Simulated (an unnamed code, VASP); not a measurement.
# Cross-check of HfSi between VASP and the unnamed code, part 2 of 2

Wanted: the spread between two codes on one cell, functional and k mesh. The cell is generated by rule, not measured, and may not be a known phase. The cell is taken from a series of runs on this material, whose earlier steps may have relaxed, scaled, displaced or heated it; both programs get it as it stands.

VASP 6.6.1 and the unnamed code.

So far: Set-up; VASP: zone-centre phonons, PBE.

The structure was built from a prototype and need not be the compound's stable phase.

**3. The unnamed code: zone-centre phonons, PBE**

Level of this step: the unnamed code beside VASP: Kohn-Sham DFT, plane waves, PBE (unnamed code).

The unnamed code runs on its default PAW (the set named soft_2) files.

The same cell, functional, mesh and smearing now go to the unnamed code, which takes its cutoff from its data sets.

input.yaml

```yaml
crystal:
  lattice:
    - [0.0, 2.677801135, 2.677801135]
    - [2.677801135, 0.0, 2.677801135]
    - [2.677801135, 2.677801135, 0.0]
  atoms:
    - { symbol: Hf, position: [0.0, 0.0, 0.0] }
    - { symbol: Si, position: [0.5, 0.5, 0.5] }
kpoints:
  mp_grid: { grid: [12, 12, 12] }
hamiltonian:
  xc: pbe
scf:
  occupations: { method: methfessel_paxton, width: 0.15 }
output:
  eigenvalues: true
phonons:
  method: dfpt
  qmesh: [4, 4, 4]
  temperatures: { t_max: 1000, t_step: 50 }
  qpath:
    path:
      - [[0.0, 0.0, 0.0], [0.5, 0.0, 0.5], [0.625, 0.25, 0.625]]
      - [[0.375, 0.375, 0.75], [0.0, 0.0, 0.0], [0.5, 0.5, 0.5], [0.5, 0.25, 0.75], [0.5, 0.0, 0.5]]
    npoints: 10
```

Run with:

```
dft run input.yaml --threads 4 --pin off --max-ram 7168MiB --backend cpu --events-out ev --progress --plain --runs-dir out
```

Numbers of over 12 decimals in the logs are rounded to 6 here.

Output:

```text
Engine: dft, aarch64-unknown-linux-gnu
Pseudopotentials: kind: paw
Pseudopotential: Hf, paw, valence charge 26, recommended cutoff 420 eV (normal), Hf.paw
Pseudopotential: Si, paw, valence charge 4, recommended cutoff 420 eV (normal), Si.paw
Functional definition: PBE
  parameter kappa = 0.804
  parameter beta = 0.066725
  exchange = pbe_x(kappa = kappa, mu = beta*pi^2/3)
  correlation = pbe_c(beta = beta)
Crystal: 2 atoms, lattice volume = 38.403 Å³
Basis set: ecut = 420 eV, 749 PW (Γ), exchange–correlation on 54×54×54 points (8 copies of the dense FFT grid, shifted against one another)
Bands: 19, of which v1, the nominal top of the filled ones, is band 15 counted from 1 (14 counted from 0)
Symmetry: 48 space group operations
k-points: 72 of 1728
Non-local potential: Hf, projectors of the file, l = 0: 3, l = 1: 2, l = 2: 2, l = 3: 3
Non-local potential: Si, projectors of the file, l = 0: 2, l = 1: 2, l = 2: 2
PAW form: soft (Blöchl's): semilocal exchange-correlation on the pseudo side does not see the compensation charge
PAW one-centre angular grid: Hf, 590 points (default); XC on 64 Gauss nodes
PAW one-centre angular grid: Si, 110 points (default); XC on 64 Gauss nodes
Initial density: superposition of atomic densities (neutral atoms: chi_scale 0, normalization atom), corrected by the library's trained network
Initial wavefunctions: pseudopotential atomic-orbital guess
Functional: x = pbe(κ = 0.804, μ = 0.219515), c = pbe(β = 0.066725)
SCF iter   1: F=—  HF=-16358.293931 eV  |F-HF|=—  |Δ(HF+E_count)|=         —  Δρ=3.42e-3  dr2=6.35e-3  ethr=1.77e-3  ⟨swp⟩=4.8  Hψ=5695  notcnv=0
preconditioner: auto → none  [insulator: Δε(μ)=0.110 eV  Ē_g=16.602 eV  σ=0.150 eV  W_gap=0.50  n_scr=14 (ndim 8)  ℏωp=31.7 eV  f_vac=0.000  D(μ)=0.64/eV (n_scr^D=0)  ε∞_Penn≈4.6]
SCF iter   2: F=—  HF=-16358.292974 eV  |F-HF|=—  |Δ(HF+E_count)|=   9.57e-4  S|Δr|=    0.00e0  Δρ=1.50e-3  dr2=7.36e-4  ethr=2.12e-5  ⟨swp⟩=2.3  Hψ=2475  notcnv=0
SCF iter   3: F=—  HF=-16358.292792 eV  |F-HF|=—  |Δ(HF+E_count)|=   1.83e-4  S|Δr|=    0.00e0  Δρ=7.84e-4  dr2=8.64e-5  ethr=2.45e-6  ⟨swp⟩=2.0  Hψ=2266  notcnv=0
SCF iter   4: F=—  HF=-16358.292817 eV  |F-HF|=—  |Δ(HF+E_count)|=   2.57e-5  S|Δr|=    0.00e0  Δρ=3.10e-4  dr2=1.29e-5  ethr=2.88e-7  ⟨swp⟩=2.7  Hψ=2704  notcnv=0
SCF iter   5: F=—  HF=-16358.292825 eV  |F-HF|=—  |Δ(HF+E_count)|=   8.21e-6  S|Δr|=    0.00e0  Δρ=3.42e-5  dr2=1.69e-7  ethr=4.30e-8  ⟨swp⟩=3.0  Hψ=2381  notcnv=0
SCF iter   6: F=—  HF=-16358.292825 eV  |F-HF|=—  |Δ(HF+E_count)|=   8.82e-8  S|Δr|=    0.00e0  Δρ=4.54e-6  dr2=4.01e-9  ethr=5.65e-10  ⟨swp⟩=2.1  Hψ=2467  notcnv=0
SCF iter   7: F=—  HF=-16358.292825 eV  |F-HF|=—  |Δ(HF+E_count)|=   1.18e-8  S|Δr|=    0.00e0  Δρ=4.88e-7  dr2=3.10e-11  ethr=1.34e-11  ⟨swp⟩=2.7  Hψ=2637  notcnv=0
SCF iter   8: F=—  HF=-16358.292825 eV  |F-HF|=—  |Δ(HF+E_count)|=  1.89e-10  S|Δr|=    0.00e0  Δρ=9.71e-8  dr2=2.23e-12  ethr=1.00e-12  ⟨swp⟩=6.2  Hψ=6689  notcnv=0
SCF iter   9: F=-16358.292825 eV  HF=-16358.292825 eV  |F-HF|=3.64e-12  |Δ(HF+E_count)|=  5.46e-12  S|Δr|=    0.00e0  Δρ=1.18e-8  dr2=2.57e-14  ethr=1.00e-12  ⟨swp⟩=5.4  Hψ=5713  notcnv=0
SCF 1 converged in 9 iterations: F = -16358.292825 eV  dr2 = 2.57e-14
  greatest PAW one-centre occupation: 0.998 electrons in one spin orbital (limit 2), on the Hf atom at site 0 (counted from 0), in its partial waves of l = 3
Initial density: read from a saved state, or passed on in memory by an earlier SCF of this step, an earlier step, the calling program or the single point that the run made first
iter 1 solved again at ethr=6.60e-9 eV; its pass at ethr=3.10e-3 eV (dr2=1.98e-6 eV) is discarded
SCF iter   1: F=—  HF=-16358.292825 eV  |F-HF|=—  |Δ(HF+E_count)|=         —  Δρ=1.37e-7  dr2=8.49e-12  ethr=6.60e-9  ⟨swp⟩=3.4  Hψ=10086  notcnv=0
eigensolver tolerance schedule: the retry pair's looser diagonalisation over-reported the residual by 233323.88 of it (diagonalisation noise at 0.99 of the residual, at the tolerance the schedule requests for it); recorded, not acted on — ethr = c·dr2/N_el stays at c = 1.0e-1
preconditioner: auto → Kerker (q_TF=auto, 2.618 Å⁻¹)  [metal: Δε(μ)=0.069 eV  Ē_g=16.637 eV  σ=0.150 eV  W_gap=0.37  n_scr=14 (ndim 8)  ℏωp=31.7 eV  f_vac=0.000  D(μ)=0.65/eV (n_scr^D=0)]
SCF iter   2: F=-16358.292825 eV  HF=-16358.292825 eV  |F-HF|=3.64e-12  |Δ(HF+E_count)|=   1.68e-9  S|Δr|=    0.00e0  Δρ=6.33e-8  dr2=1.73e-12  ethr=1.00e-12  ⟨swp⟩=6.3  Hψ=6103  notcnv=0
SCF 2 converged in 2 iterations: F = -16358.292825 eV  dr2 = 1.73e-12
phonons: the bands overlap, so this run is a metal and interpolates without the dipole-dipole term. If the crystal is really an insulator or semiconductor, its LO-TO splitting is missing
NSCF: frozen V_eff on 72 k-points
NSCF: frozen V_eff on 163 k-points
DFPT response loops at q = (0, 0, 0) (fractional): preconditioner auto → Kerker (q_TF=auto, 2.618 Å⁻¹) (partly filled bands, converged f_vac=0.000); β = 1.00, the filter's whole step (`scf.mixing.beta` (0.50) is not read by the response loops under this deck's `scf.mixing.preconditioner`; to damp them name `kerker` or `kerker_dos`, under which they read `scf.mixing.beta`, and type it under 1.00, their step now; both keys bind the ground state too); Broyden in place of MSR1
NSCF: frozen V_eff on 1872 k-points
DFPT response loops at q = (0, 0, 0.25) (fractional): mixed as the last ones told, above
NSCF: frozen V_eff on 952 k-points
DFPT response loops at q = (0, 0, -0.5) (fractional): mixed as the last ones told, above
NSCF: frozen V_eff on 1020 k-points
DFPT response loops at q = (0, 0.25, 0.25) (fractional): mixed as the last ones told, above
NSCF: frozen V_eff on 3456 k-points
DFPT response loops at q = (0, 0.25, -0.5) (fractional): mixed as the last ones told, above
NSCF: frozen V_eff on 1872 k-points
DFPT response loops at q = (0, 0.25, -0.25) (fractional): mixed as the last ones told, above
NSCF: frozen V_eff on 560 k-points
DFPT response loops at q = (0, -0.5, -0.5) (fractional): mixed as the last ones told, above
NSCF: frozen V_eff on 1020 k-points
DFPT response loops at q = (0.25, -0.5, -0.25) (fractional): mixed as the last ones told, above
SCF converged after 9 iterations
Stability not checked: this state was not tested for a lower state beside it, because cold or Methfessel-Paxton smearing, or corrected tetrahedra, fill the levels in a way that the test cannot read (fill_not_monotonic; see scf.lower_state_search)
Free energy (F): -16358.292825 eV
Harris-Foulkes:  -16358.292825 eV  (|F-HF|=3.64e-12)
Internal energy: -16358.292690 eV  (E = F + TS)
E sigma→0 (E₀):  -16358.292792 eV
Entropy (-TS):   -0.000136 eV (-0.068 meV/atom)
Fermi energy:    15.020493 eV
--- Per-component energies (eV) ---
  E_band       = -55.817851
  E_kinetic    = 463.049266
  E_local      = -6066.810301  (includes V_loc(G=0)·N_el)
  E_nonlocal   = -1217.899312
  E_hartree    = 2828.016947
  E_xc         = -355.313295
  E_vxc        = -313.157512  (∫ρ·V_xc dr)
  E_paw        = -7439.355453  (= ΣΔE_a)
  E_vpaw       = 1422.966121  (= ΣTr[D̂ρ^β])
  E_aug_tail   = 0.000005  (compensation charges beyond the density's cutoff)
  E_ewald      = -4569.980546
  E_smearing   = -0.000136  (= −TS)
  E_closure    = 0.000000  (closes the sum)
  Σ components = -16358.292825   (vs F -16358.292825, Δ=0.00e0)
--- Band table (eV; the first three rows and the last of 72) ---
  k-point 0: bands = [... 11 lower, 4.7322, 15.2093, 15.2093, 15.2093, 15.9357, 15.9357, 17.4301, 17.4301]
  k-point 1: bands = [... 11 lower, 4.8611, 14.8064, 15.1159, 15.1159, 15.6193, 15.6193, 17.3841, 18.1141]
  k-point 2: bands = [... 11 lower, 5.2396, 13.8311, 14.4656, 14.4656, 15.8351, 15.8351, 17.3160, 19.3516]
  k-point 71: bands = [... 11 lower, 7.8240, 12.1817, 12.1817, 12.3867, 17.3898, 17.6988, 17.6988, 19.0323]
--- Phonons (Γ-DFPT): 2 representative perturbations + reference (Σ response iterations 6) ---
  ASR residual: 3.069e-6 → 0.000e0 eV/Å²; symmetrization residual: 2.186e-6 eV/Å²
  ASR residual per site (eV/Å²): 1.90e-6 3.07e-6
  Γ frequencies (cm⁻¹): 0.00 0.00 0.00 334.89 334.89 334.89
--- Phonons (arbitrary-q DFPT): 8 irreducible q on the 4×4×4 mesh ---
  q = [0.0000, 0.0000, 0.0000] (star 1, of the zone-centre solve; hermiticity 4.37e-7, symmetrization 1.93e-12): -0.00 -0.00 0.00 334.89 334.89 334.89
  q = [0.0000, 0.0000, 0.2500] (star 8, 2 solved perturbations on 936 of 1728 k-point pairs; hermiticity 1.11e-7, symmetrization 8.35e-13): 79.74 79.74 102.79 324.35 324.35 343.30
  q = [0.0000, 0.0000, -0.5000] (star 4, 2 solved perturbations on 476 of 1728 k-point pairs; hermiticity 2.08e-13, symmetrization 5.27e-12): 119.00 119.00 155.56 319.38 319.38 353.46
  q = [0.0000, 0.2500, 0.2500] (star 6, 4 solved perturbations in 1608 linear systems a pass and spin channel, the states on 510 of 1728 k-point pairs; hermiticity 3.22e-7, symmetrization 3.74e-13): 51.41 51.41 126.30 321.25 333.43 333.43
  q = [0.0000, 0.2500, -0.5000] (star 24, 4 solved perturbations in 5328 linear systems a pass and spin channel, the states on 1728 of 1728 k-point pairs; hermiticity 3.25e-7, symmetrization 7.89e-13): 103.02 106.73 120.30 324.67 330.99 345.43
  q = [0.0000, 0.2500, -0.2500] (star 12, 4 solved perturbations in 2892 linear systems a pass and spin channel, the states on 936 of 1728 k-point pairs; hermiticity 3.72e-7, symmetrization 3.65e-13): 67.23 119.47 141.21 321.80 340.35 345.43
  q = [0.0000, -0.5000, -0.5000] (star 3, 4 solved perturbations in 886 linear systems a pass and spin channel, the states on 280 of 1728 k-point pairs; hermiticity 6.63e-7, symmetrization 9.99e-13): 70.90 70.90 76.71 316.49 329.83 329.83
  q = [0.2500, -0.5000, -0.2500] (star 6, 4 solved perturbations in 1544 linear systems a pass and spin channel, the states on 510 of 1728 k-point pairs; hermiticity 5.45e-7, symmetrization 2.27e-12): 80.14 80.14 131.99 336.79 336.79 338.24
  sum rule: each row above includes the acoustic sum rule's correction from the zone centre's row sums; it moved no ω² by more than (0.17 cm⁻¹)²
  mesh force constants: q→R imaginary residual 5.34e-18; ASR residual 3.069e-6 → 0.000e0 eV/Å²; symmetrization residual 7.105e-15 eV/Å²
  interpolated dispersion: 62 rows × 6 modes
  density of states and harmonic sums: on the 20×20×20 q-mesh, interpolated from the force constants of a 4×4×4 supercell (no non-analytic term)
  largest difference from the sums on the solved wave vectors: F 1.26e-2 eV, S 1.66e-5 and C_V 4.01e-6 eV/K
  zero-point energy: 0.080735 eV/cell   skipped modes (ω ≤ 0): 3   left out of the sums: 6.25e-5 of the cell's modes: C_V's classical limit lies that fraction below 3 k_B per atom; for a crystal, a wire or a layer, F and S can be off by more, and a phonons.interpolated_qmesh denser along its periods is the remedy for the sampling
```

Run time: 6.1 min. Hardware: 4 threads of Arm Neoverse V1, shared host.

The column dr2 measures how far the density is from self-consistency, as an energy; F and HF (Harris–Foulkes) agree once it is small.

**4. Comparison**

Known differences besides the potentials themselves: VASP's run holds the zone centre alone; the data sets hold 30 valence electrons in the unnamed code (on its default PAW (the set named soft_2) files) and 14 in VASP; the cutoff is 420 eV in the unnamed code and 500 eV in VASP. Total energies have different zeros and are not compared.

Both answers:

```
                  quantity  unnamed  VASP  difference
optical mode 1 to 3 (cm⁻¹)   334.9  334.9     +0.00 %
```

Modes are paired by rising frequency, not by their patterns, so a pair may set unlike modes beside each other; they are those without the splitting of longitudinal modes.

**5. Outcome**

| Item | Value |
| --- | --- |
| r.m.s. difference of the optical zone-centre modes, each program's sorted by frequency (zone-centre phonons, PBE) | 0.0032 cm⁻¹ |

**Reading.** The r.m.s. difference of the optical zone-centre modes, each program's sorted by frequency is 0.0032 cm⁻¹ (zone-centre phonons, PBE). The data sets hold unlike numbers of valence electrons (30 in the unnamed code and 14 in VASP), so part of the differences may come from the potentials. How closely two codes agree says nothing of how well the functional describes the real material.

[Lines on the potential files, build, host, timing and source positions are cut from VASP's logs without a mark.]

[Logs are printed without paths, hosts, clocks, repeated set-up lines and the standing remarks that a program may print on its own settings, such as how far it seeks lower states.]

[Hosts, paths, dates, database ids (printed as entryN), source tags and the programs' standing remarks are cut or masked in the printed files.]

[VASP runs that did not converge can be left out without a line of their own.]
